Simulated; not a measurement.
K2Se (antifluorite), relaxed with r2SCAN in a PAW code. It is cubic, Fm-3m (No. 225); a = 7.681 Å in the conventional setting, 37.76 Å³ an atom. Around Se lie 8 K at 3.33 Å; around K lie 4 Se at 3.33 Å.

The axes x, y and z are those of this cell:
```
Se K
1.0
     0.00000    3.84050    3.84050
     3.84050    0.00000    3.84050
     3.84050    3.84050    0.00000
Se K
1 2
Direct
  0.00000 0.00000 0.00000
  0.25000 0.25000 0.25000
  0.75000 0.75000 0.75000
```

Unstrained: With PBE the valence top lies at X and the conduction bottom at Γ, 2.149 eV higher; the smallest vertical gap, at Γ, is 2.282 eV. The r2SCAN gap is indirect, 2.544 eV (X to Γ), below the direct gap of 2.677 eV at Γ. With HSE06 the valence top lies at X and the conduction bottom at Γ, 3.008 eV higher; the smallest vertical gap, at Γ, is 3.127 eV. Meshes: PBE 6×6×6, r2SCAN 6×6×6, HSE06 4×4×4. Strains are changes of length per length, and xy shears are angles. After each strain the atoms were relaxed again with r2SCAN in this cell and within any symmetry left, so distortions that break it or need a larger cell weren't tested; points keep the names that they have in the unstrained zone. No spin polarisation and no zero-point or thermal motion.

(1) Estimate what xy shear, engineering strain (angle) +3.95 % does to the gap.

(2) One strain changed the r2SCAN stress by xx -0.39, yy -0.39, zz -1.22 GPa (compression positive) and the gap by -0.131 eV (PBE), -0.131 eV (r2SCAN), -0.149 eV (HSE06). Which kind of strain was it, and roughly how large?

(3) Apply biaxial +0.48 % in x and y, z held. How far does the gap move, against the unstrained cell?

Answers

(1) PBE: the gap goes from 2.149 to 2.106 eV (-0.043 eV). r2SCAN: the gap goes from 2.544 to 2.501 eV (-0.044 eV). HSE06: the gap goes from 3.008 to 2.964 eV (-0.044 eV). The r2SCAN energy rises by 1.5 meV an atom.

(2) Uniaxial +4.15 % along z, other directions held. The pattern of the stress gives the kind; the size needs the stiffness, so it is an estimate.

(3) PBE: the gap goes from 2.149 to 2.124 eV (-0.025 eV). r2SCAN: the gap goes from 2.544 to 2.520 eV (-0.024 eV). HSE06: the gap goes from 3.008 to 2.980 eV (-0.028 eV). The r2SCAN energy rises by 0.2 meV an atom.

The runs are scalar-relativistic, without spin-orbit coupling.

The meshes of the hybrids are coarse, so their gaps aren't converged to the digits shown.

Wall times with 3 atoms in the input: PBE single point (4 runs), 0.85 to 2.7 s each; r2SCAN single point (4 runs), 2.7 to 6 s each; HSE06 single point (4 runs), 25 to 41 s each. They ran on 4 threads of Arm Neoverse V2 (where recorded). The times give a sense of scale, and aren't a controlled comparison. Some hosts were shared, so the times are rough. The program was a development build.
